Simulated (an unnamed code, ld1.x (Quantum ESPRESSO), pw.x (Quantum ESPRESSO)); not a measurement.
## What a changed setting does to a pw.x run (fcc Sn)

Potential: ultrasoft, ld1.x (Quantum ESPRESSO) 7.5, PBEsol; core [Kr] 4d10, reference 5s2 5p2; waves: 5s (bound): rcut 1.50, rcutus 1.90 bohr; 5s channel at 1.25 Ry: rcut 1.50, rcutus 1.90 bohr; 5p (bound): rcut 2.55, rcutus 2.70 bohr; 5p channel at 1.3 Ry: rcut 2.55, rcutus 2.70 bohr; 5d channel at 0.5 Ry: rcut 2.00, rcutus 2.50 bohr; local part: all-electron potential smoothed inside 2.30 bohr (lloc = -1); core correction: Bessel-smoothed model core inside 1.40 bohr; augmentation: PSQ, radius 1.10 bohr.

The reference run (k-mesh 12³, cutoffs 40/580 Ry, Fermi–Dirac 0.01 Ry, mixing_beta 0.4, conv_thr 1e-9, no spin) gives -0.59 GPa at 26.553 Å³/atom, where all-electron LAPW gives -0.13 GPa. This run, with its own iteration cap, changes nbnd to 1, a wrong or extreme entry chosen on purpose.

```
&control
  calculation='scf', prefix='x', pseudo_dir='./', outdir='./tmp', tstress=.true., disk_io='none'
/
&system
  ibrav=0, nat=1, ntyp=1, ecutwfc=40, ecutrho=580, nbnd=1,
  occupations='smearing', smearing='fd', degauss=0.01
/
&electrons
  conv_thr=1e-09, mixing_beta=0.4, electron_maxstep=70
/
ATOMIC_SPECIES
Sn 1.0 Sn.UPF
CELL_PARAMETERS angstrom
  0.00000000 2.36788824 2.36788824
  2.36788824 0.00000000 2.36788824
  2.36788824 2.36788824 0.00000000
ATOMIC_POSITIONS crystal
Sn 0.0000 0.0000 0.0000
K_POINTS automatic
12 12 12 0 0 0
```

```bash
pw.x < Sn.scf.in > Sn.scf.out
```

**Question.** How does the run end?

**Answer.** It stops with "setup: too few bands". There must be at least as many bands as half the electrons, and more with smearing.

```
Error in routine setup (1):
     too few bands
```

The run took about 0.1 s on one core of a shared host (Neoverse-V1, 64 threads, 495 GiB, load 11).
